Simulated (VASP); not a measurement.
# Pd (an interface model) in VASP: notebook

One crystal, Pd (an interface model), is run at these levels: PBE+D3(BJ), PBE; tasks: single point.

All numbers are computed with VASP 6.6.1; they aren't measurements. Logs are shortened: lines on timing, memory, paths and dates and some standing lists are left out, and cuts for length are marked.

## 1. The crystal as given

The cell holds a interface, 11 atoms: a = 2.785 Å, b = 2.785 Å, c = 25.080 Å, α = 90.00°, β = 90.00°, γ = 120.00°.

The cell was built by a generator and needn't be a form met in nature.

## 2. Single point, PBE+D3(BJ)

File INCAR:

```
PREC = Accurate ; ENCUT = 520
EDIFF = 1E-6 ; ISMEAR = 1
SIGMA = 0.1 ; LREAL = False
LASPH = True ; NELM = 100
ALGO = Normal ; ISIF = 2
LWAVE = False ; LCHARG = True
GGA = PE ; IVDW = 12
LVHAR = True ; KPAR = 8
```

File KPOINTS:

```
Automatic mesh
0
Gamma
  19 19 4
```

File POSCAR:

```
Pd                                      
1.0
    2.7849541900      0.0000000000      0.0000000000
   -1.3924771500      2.4118411400      0.0000000000
    0.0000000000      0.0000000000     25.0804102723
  Pd            
    11
Direct
     0.0000000000000000    0.0000000000000000    0.0004520398767542
     0.3333330000000032    0.6666669999999968    0.0916869839580407
     0.6666669999999968    0.3333330000000032    0.1822872192779979
     0.0000000000000000    0.0000000000000000    0.2730124936961729
     0.3333330000000032    0.6666669999999968    0.3637347366433137
     0.6666669999999968    0.3333330000000032    0.4545454399999969
     0.0000000000000000    0.0000000000000000    0.5453561333566862
     0.3333330000000032    0.6666669999999968    0.6360783763038272
     0.6666669999999968    0.3333330000000032    0.7268036507220019
     0.0000000000000000    0.0000000000000000    0.8174038860419591
     0.3333330000000032    0.6666669999999968    0.9086388301232459
```

Potentials or basis: VASP PAW PBE potentials, release 64 (Pd).

Started as:

```bash
$ cat potpaw_PBE.64/Pd/POTCAR > POTCAR
$ mpirun -np 8 vasp_std > vasp.out
```

OUTCAR:

```text
PREC = Accurate
   ENCUT = 520
   EDIFF = 1E-6
   ISMEAR = 1
   LREAL = False
   LASPH = True
   NELM = 100
   ISIF = 2
   GGA = PE
   IVDW = 12
 IVDW          = 12

 ion  position               nearest neighbor table
   1  0.000  0.000  0.000-   2 2.80   2 2.80   2 2.80  11 2.81  11 2.81  11 2.81
   2  0.333  0.667  0.092-   3 2.78   3 2.78   3 2.78   1 2.80   1 2.80   1 2.80
   3  0.667  0.333  0.182-   2 2.78   2 2.78   2 2.78   4 2.79   4 2.79   4 2.79
   4  0.000  0.000  0.273-   5 2.79   5 2.79   5 2.79   3 2.79   3 2.79   3 2.79
   5  0.333  0.667  0.364-   4 2.79   4 2.79   4 2.79   6 2.79   6 2.79   6 2.79
   6  0.667  0.333  0.455-   7 2.79   5 2.79   5 2.79   7 2.79   7 2.79   5 2.79
   7  0.000  0.000  0.545-   8 2.79   8 2.79   8 2.79   6 2.79   6 2.79   6 2.79
   8  0.333  0.667  0.636-   7 2.79   7 2.79   7 2.79   9 2.79   9 2.79   9 2.79
   9  0.667  0.333  0.727-  10 2.78  10 2.78  10 2.78   8 2.79   8 2.79   8 2.79
  10  0.000  0.000  0.817-   9 2.78   9 2.78   9 2.78  11 2.80  11 2.80  11 2.80
  11  0.333  0.667  0.909-  10 2.80  10 2.80  10 2.80   1 2.81   1 2.81   1 2.81

  LATTYP: Found a hexagonal cell.
 ALAT       =     2.7849541900
 C/A-ratio  =     9.0056814444

  Lattice vectors:

 A1 = (   2.7849541900,   0.0000000000,   0.0000000000)
 A2 = (  -1.3924771500,   2.4118411400,   0.0000000000)
 A3 = (   0.0000000000,   0.0000000000,  25.0804102723)

Analysis of symmetry for initial positions (statically):
=====================================================================
 Subroutine PRICEL returns:
 Original cell was already a primitive cell.

 Routine SETGRP: Setting up the symmetry group for a
 hexagonal supercell.

 Subroutine GETGRP returns: Found 12 space group operations
 (whereof  6 operations were pure point group operations)
 out of a pool of 24 trial point group operations.

The static configuration has the point symmetry C_3v.
 The point group associated with its full space group is D_3d.

Analysis of symmetry for dynamics (positions and initial velocities):
=====================================================================
 Subroutine PRICEL returns:
 Original cell was already a primitive cell.

 Routine SETGRP: Setting up the symmetry group for a
 hexagonal supercell.

 Subroutine GETGRP returns: Found 12 space group operations
 (whereof  6 operations were pure point group operations)
 out of a pool of 24 trial point group operations.

The dynamic configuration has the point symmetry C_3v.
 The point group associated with its full space group is D_3d.

 Subroutine INISYM returns: Found 12 space group operations
 (whereof  6 operations are pure point group operations),
 and found     1 'primitive' translations

----------------------------------------------------------------------------------------

                                     Primitive cell

  volume of cell :     168.4618

  direct lattice vectors                    reciprocal lattice vectors
     2.784954190  0.000000000  0.000000000     0.359072334  0.207310511  0.000000000
    -1.392477150  2.411841140  0.000000000     0.000000000  0.414621006  0.000000000
     0.000000000  0.000000000 25.080410272     0.000000000  0.000000000  0.039871756

  length of vectors
     2.784954190  2.784954272 25.080410272     0.414621018  0.414621006  0.039871756

  position of ions in fractional coordinates (direct lattice)
     0.000000000  0.000000000  0.000452040
     0.333333000  0.666667000  0.091686984
     0.666667000  0.333333000  0.182287219
     0.000000000  0.000000000  0.273012494
     0.333333000  0.666667000  0.363734737
     0.666667000  0.333333000  0.454545440
     0.000000000  0.000000000  0.545356133
     0.333333000  0.666667000  0.636078376
     0.666667000  0.333333000  0.726803651
     0.000000000  0.000000000  0.817403886
     0.333333000  0.666667000  0.908638830

  ion indices of the primitive-cell ions
   primitive index   ion index
                 1           1
                 2           2
                 3           3
                 4           4
                 5           5
                 6           6
                 7           7
                 8           8
                 9           9
                10          10
                11          11

----------------------------------------------------------------------------------------

 KPOINTS: Automatic mesh

Automatic generation of k-mesh.
 Grid dimensions read from file:
 generate k-points for:   19   19    4

 Generating k-lattice:

  Cartesian coordinates                     Fractional coordinates (reciprocal lattice)
     0.018898544  0.010911080  0.000000000     0.052631579  0.000000000  0.000000000
     0.000000000  0.021822158  0.000000000     0.000000000  0.052631579  0.000000000
     0.000000000  0.000000000  0.009967939     0.000000000  0.000000000  0.250000000

  Length of vectors
     0.021822159  0.021822158  0.009967939

  Shift w.r.t. Gamma in fractional coordinates (k-lattice)
     0.000000000  0.000000000  0.000000000

 Subroutine IBZKPT returns following result:
 ===========================================

 Found    150 irreducible k-points:

 Following reciprocal coordinates:
            Coordinates               Weight
  0.000000  0.000000  0.000000      1.000000
  0.052632  0.000000  0.000000      6.000000
  0.105263  0.000000  0.000000      6.000000
  0.157895  0.000000  0.000000      6.000000
  0.210526  0.000000  0.000000      6.000000
  0.263158  0.000000  0.000000      6.000000
[... 16 lines left out ...]
  0.263158  0.105263  0.000000     12.000000
  0.315789  0.105263  0.000000     12.000000
 [... further k-points ...]
   k-points           NKPTS =    150   k-points in BZ     NKDIM =    150   number of bands    NBANDS=     66
   number of dos      NEDOS =    301   number of ions     NIONS =     11
   total plane-waves  NPLWV = 110592
   dimension x,y,z NGX =    24 NGY =   24 NGZ =  192
   dimension x,y,z NGXF=    48 NGYF=   48 NGZF=  384
   ions per type =              11
   NGX,Y,Z   is equivalent  to a cutoff of  14.33, 14.33, 12.73 a.u.
   NGXF,Y,Z  is equivalent  to a cutoff of  28.65, 28.65, 25.45 a.u.
 SYSTEM =  unknown system
   PREC   = accura    normal or accurate (medium, high low for compatibility)
   ISTART =      0    job   : 0-new  1-cont  2-samecut
   ICHARG =      2    charge: 1-file 2-atom 10-const
   ISPIN  =      1    spin polarized calculation?
   LNONCOLLINEAR =      F non collinear calculations
   LSORBIT =      F    spin-orbit coupling
   LASPH  =      T    aspherical Exc in radial PAW
   ENCUT  =  520.0 eV  38.22 Ry    6.18 a.u.   5.18  5.18 46.63*2*pi/ulx,y,z
   NELM   =    100;   NELMIN=  2; NELMDL= -5     # of ELM steps
   EDIFF  = 0.1E-05   stopping-criterion for ELM
   LREAL  =      F    real-space projection
   EDIFFG = 0.1E-04   stopping-criterion for IOM
   NSW    =      0    number of steps for IOM
   IBRION =     -1    ionic relax: 0-MD 1-quasi-New 2-CG
   NFREE  =      0    steps in history (QN), initial steepest desc. (CG)
   ISIF   =      2    stress and relaxation
   ISYM   =      2    0-nonsym 1-usesym 2-fastsym
   POTIM  = 0.5000    time-step for ionic-motion
   TEBEG  =    0.0;   TEEND  =   0.0 temperature during run
   PSTRESS=    0.0 pullay stress
   NELECT =     110.0000    total number of electrons
   NUPDOWN=      -1.0000    fix difference up-down
   EMIN   =  10.00;   EMAX   =-10.00  energy-range for DOS
   EFERMI =   0.00;   METHOD = LEGACY
   ISMEAR =     1;   SIGMA  =   0.10  broadening in eV -4-tet -1-fermi 0-gaus
   EFERMI_NEDOS =   21; number of points for ismear=-14 and -15
   IALGO  =     38    algorithm
   IMIX   =      4    mixing-type and parameters
     AMIX     =   0.40;   BMIX     =  1.00
     AMIX_MAG =   1.60;   BMIX_MAG =  1.00
  volume/ion in A,a.u.               =      15.31       103.35
  Fermi-wavevector in a.u.,A,eV,Ry     =   1.420273  2.683927 27.445350  2.017176
  Thomas-Fermi vector in A             =   2.541206
   LORBIT       =      0    0 simple, 1 ext, 2 COOP (PROOUT), +10 PAW based schemes
   GGA     = PE    functional components
   LHFCALC =     F    Hartree Fock is set to
   AEXX    =    0.0000 exact exchange contribution
   IVDW    =    12    specifies the selected vdW correction
   LEPSILON=     F    determine dielectric tensor
   LRPA    =     F    only Hartree local field effects (RPA)
 non-spin polarized calculation
 Methfessel and Paxton  Order N= 1 SIGMA  =   0.10
  energy-cutoff  :      520.00
  volume of cell :      168.46
 maximum number of plane-waves:      4570
 NGX is ok and might be reduce to    24
   NGX = 11   NGY = 11   NGZ = 93

 number of electron     110.0000026 magnetization

 Free energy of the ion-electron system (eV)
  ---------------------------------------------------
  ext. energy  EPLUGINS =         0.00000000
  ---------------------------------------------------
  free energy    TOTEN  =       -57.31493417 eV

  energy without entropy =      -57.30893153  energy(sigma->0) =      -57.31293329

 E-fermi :   9.1630     XC(G=0): -12.9505

 val. band max:        9.1629861653   @ k =   0.3158   0.2105   0.0000
 cond. band min:       9.1633495789   @ k =  -0.1579   0.4737   0.2500
 fundamental gap:      0.0003634136
 Fermi energy:         9.1630028995

 k-point     1 :       0.0000    0.0000    0.0000
  band No.  band energies     occupation
      1       2.3085      2.00000
      2       2.5849      2.00000
      3       2.6053      2.00000
      4       3.3498      2.00000
      5       3.3517      2.00000
      6       4.0846      2.00000
[... 58 lines left out ...]
     65       9.8804     -0.00000
     66       9.9009     -0.00000

 k-point     2 :       0.0526    0.0000    0.0000
  band No.  band energies     occupation
      1       2.3957      2.00000
      2       2.6697      2.00000
      3       2.6900      2.00000
      4       3.4298      2.00000
      5       3.4319      2.00000
      6       4.1616      2.00000
[... 58 lines left out ...]
     65      10.4226     -0.00000
     66      10.4611     -0.00000

 k-point     3 :       0.1053    0.0000    0.0000
  band No.  band energies     occupation
      1       2.6508      2.00000
      2       2.9155      2.00000
      3       2.9362      2.00000
      4       3.6564      2.00000
      5       3.6604      2.00000
      6       4.3666      2.00000
[... 1438 lines left out ...]
     65      15.0535      0.00000
     66      15.2343      0.00000

 k-point    24 :       0.3158    0.1053    0.0000
  band No.  band energies     occupation
      1       4.4522      2.00000
      2       4.4989      2.00000
      3       4.5175      2.00000
      4       4.5946      2.00000
      5       4.6484      2.00000
      6       4.7161      2.00000
[... 58 lines left out ...]
     65      15.4606      0.00000
     66      16.0700      0.00000

 [... further k-points ...]

------------------------ aborting loop because EDIFF is reached ----------------------------------------

 Edisp (eV)   -7.06694

 E8    (eV) :    -3.1215

  FORCE on cell =-STRESS in cart. coord.  units (eV):
  Direction    XX          YY          ZZ          XY          YZ          ZX
  --------------------------------------------------------------------------------------
  -------------------------------------------------------------------------------------
  Total      -7.57974    -7.57974    -7.30680     0.00000     0.00000     0.00000
  in kB     -72.08811   -72.08812   -69.49226     0.00000     0.00000     0.00000
  external pressure =      -71.22 kB  Pullay stress =        0.00 kB

 VOLUME and BASIS-vectors are now :
 -----------------------------------------------------------------------------
  energy-cutoff  :      520.00
  volume of cell :      168.46
      direct lattice vectors                 reciprocal lattice vectors
     2.784954190  0.000000000  0.000000000     0.359072334  0.207310511  0.000000000
    -1.392477150  2.411841140  0.000000000     0.000000000  0.414621006  0.000000000
     0.000000000  0.000000000 25.080410272     0.000000000  0.000000000  0.039871756

 POSITION                                       TOTAL-FORCE (eV/Angst)
 -----------------------------------------------------------------------------------
      0.00000      0.00000      0.01134         0.000000      0.000000     -0.001724
     -0.00000      1.60789      2.29955        -0.000000      0.000000      0.001183
      1.39248      0.80395      4.57184         0.000000     -0.000000      0.008117
      0.00000      0.00000      6.84727        -0.000000      0.000000     -0.008669
     -0.00000      1.60789      9.12262         0.000000     -0.000000      0.008481
      1.39248      0.80395     11.40019         0.000000      0.000000      0.000000
      0.00000      0.00000     13.67776        -0.000000      0.000000     -0.008481
     -0.00000      1.60789     15.95311         0.000000      0.000000      0.008669
      1.39248      0.80395     18.22853        -0.000000      0.000000     -0.008117
      0.00000      0.00000     20.50082         0.000000     -0.000000     -0.001183
     -0.00000      1.60789     22.78903        -0.000000     -0.000000      0.001724
 -----------------------------------------------------------------------------------
    total drift:                                0.000299     -0.000173      0.000192

  FREE ENERGIE OF THE ION-ELECTRON SYSTEM (eV)
  ---------------------------------------------------
  free  energy   TOTEN  =       -64.3818766940 eV

  energy  without entropy=      -64.3758740560  energy(sigma->0) =      -64.37987581
```

It took 6.1 min on 8 MPI ranks of AMD EPYC 9R45 (Zen 5), shared host; peak memory 1.1 GiB.

What came out:

| Property | Result |
| --- | --- |
| Free energy | -64.3819 eV |
| Pressure | -7.1 GPa |
| Largest force | 0.009 eV/Å |
| Band gap on the k mesh | none (metal or under the smearing width) |
| Dispersion energy per atom | -0.642 eV |

Forces in eV/Å, atoms in the order of the input:
```
Pd   0.000  0.000 -0.002
Pd   0.000  0.000  0.001
Pd   0.000  0.000  0.008
Pd   0.000  0.000 -0.009
Pd   0.000  0.000  0.008
Pd   0.000  0.000  0.000
Pd   0.000  0.000 -0.008
Pd   0.000  0.000  0.009
Pd   0.000  0.000 -0.008
Pd   0.000  0.000 -0.001
Pd   0.000  0.000  0.002
```

## 3. Single point, PBE

File INCAR:

```
PREC = Accurate ; ENCUT = 520
EDIFF = 1E-6 ; ISMEAR = 0
SIGMA = 0.6 ; LREAL = False
LASPH = True ; NELM = 100
ALGO = Normal ; ISIF = 2
LWAVE = False ; LCHARG = True
GGA = PE ; LVHAR = True
KPAR = 8
```

KPOINTS is that of step 2.

POSCAR is that of step 2.

Potentials or basis: VASP PAW PBE potentials, release 64 (Pd).

Started as:

```bash
$ cat potpaw_PBE.64/Pd/POTCAR > POTCAR
$ mpirun -np 8 vasp_std > vasp.out
```

Wall time 3.8 min (8 MPI ranks of AMD EPYC 9R45 (Zen 5), shared host); peak memory 1.1 GiB.

The run converged. Its results:

* Free energy: -59.0569 eV
* Pressure: 1.2 GPa
* Largest force: 0.039 eV/Å
* Band gap on the k mesh: none (metal or under the smearing width)

Forces on the atoms (eV/Å):
```
Pd   0.000  0.000 -0.019
Pd   0.000  0.000 -0.039
Pd   0.000  0.000  0.005
Pd   0.000  0.000  0.001
Pd   0.000  0.000  0.011
Pd   0.000  0.000  0.000
Pd   0.000  0.000 -0.011
Pd   0.000  0.000 -0.001
Pd   0.000  0.000 -0.005
Pd   0.000  0.000  0.039
Pd   0.000  0.000  0.019
```

Stress tensor (GPa, compression positive):
```
1.25 0.00 0.00
0.00 1.25 0.00
0.00 0.00 1.04
```

Levels at points of the mesh, in eV from the Fermi level:
```tsv
k point	band 54	band 55	band 56	band 57	band 58	band 59
(0.00, 0.00, 0.00)	-0.98	-0.98	-0.98	-0.59	-0.59	-0.52
(0.00, 0.00, 0.50)	-0.78	-0.78	-0.74	-0.74	-0.42	-0.42
```

## 4. Single point, PBE, non-collinear spin, zero start, spin-orbit coupling

File INCAR:

```
PREC = Accurate ; ENCUT = 520
EDIFF = 1E-6 ; ISMEAR = 1
SIGMA = 0.1 ; LREAL = False
LASPH = True ; NELM = 100
ALGO = Normal ; ISIF = 2
LWAVE = False ; LCHARG = True
MAGMOM = 0 0 0 0 0 0 0 0 0 0 0 0 0 0 0 0 0 0 0 0 0 0 0 0 0 0 0 0 0 0 0 0 0 ; LORBIT = 11
LSORBIT = True ; GGA_COMPAT = False
LMAXMIX = 4 ; GGA = PE
LVHAR = True ; KPAR = 8
```

File KPOINTS:

```
Automatic mesh
0
Gamma
  16 16 3
```

POSCAR is that of step 3.

Started as:

```bash
$ cat potpaw_PBE.64/Pd/POTCAR > POTCAR
$ mpirun -np 8 vasp_ncl > vasp.out
```

Run time: 18 min. Hardware: 8 MPI ranks of AMD EPYC 9R45 (Zen 5), shared host; peak memory 2.4 GiB.

Results (log left out):

* Free energy: -57.8099 eV
* Pressure: 0.0 GPa
* Largest force: 0.010 eV/Å
* Net moment: 0.00 μB per cell
* Valence electrons inside the program's atomic spheres: Pd 9.36, 9.37

Forces in eV/Å, atoms in the order of the input:
```
Pd   0.000  0.000 -0.006
Pd   0.000  0.000 -0.009
Pd   0.000  0.000  0.009
Pd   0.000  0.000 -0.006
Pd   0.000  0.000  0.010
Pd   0.000  0.000  0.000
Pd   0.000  0.000 -0.010
Pd   0.000  0.000  0.006
Pd   0.000  0.000 -0.009
Pd   0.000  0.000  0.009
Pd   0.000  0.000  0.006
```

Stress tensor (GPa, compression positive):
```
-0.07  0.00  0.00
 0.00 -0.07  0.00
 0.00  0.00  0.22
```

Moments on the atoms (μB; x, y, z):
```
Pd  0.00 0.00 0.00
Pd  0.00 0.00 0.00
Pd  0.00 0.00 0.00
Pd  0.00 0.00 0.00
Pd  0.00 0.00 0.00
Pd  0.00 0.00 0.00
Pd  0.00 0.00 0.00
Pd  0.00 0.00 0.00
Pd  0.00 0.00 0.00
Pd  0.00 0.00 0.00
Pd  0.00 0.00 0.00
```

## 5. The runs side by side

| level | spin | k mesh | smearing | gap on the mesh (eV) | pressure (GPa) | largest force (eV/Å) |
| --- | --- | --- | --- | --- | --- | --- |
| PBE+D3(BJ) | off | 19 × 19 × 4 | methfessel-paxton 0.1 eV | none | -7.1 | 0.01 |
| PBE | off | 19 × 19 × 4 | gaussian 0.6 eV | none | 1.2 | 0.04 |
| PBE | non-collinear, zero start, SOC | 16 × 16 × 3 | methfessel-paxton 0.1 eV | - | 0.0 | 0.01 |

Alike in all rows: task single point; potentials or basis VASP PAW PBE potentials, release 64 (Pd); cell as given; cutoff (eV) 520.

The pressure there spans -7.1 GPa (PBE+D3(BJ)) to 1.2 GPa (PBE); a positive pressure means that this level wants a larger cell, a negative one a smaller.

Total energies depend on the potentials used, so only differences within one code and one set of settings carry meaning.
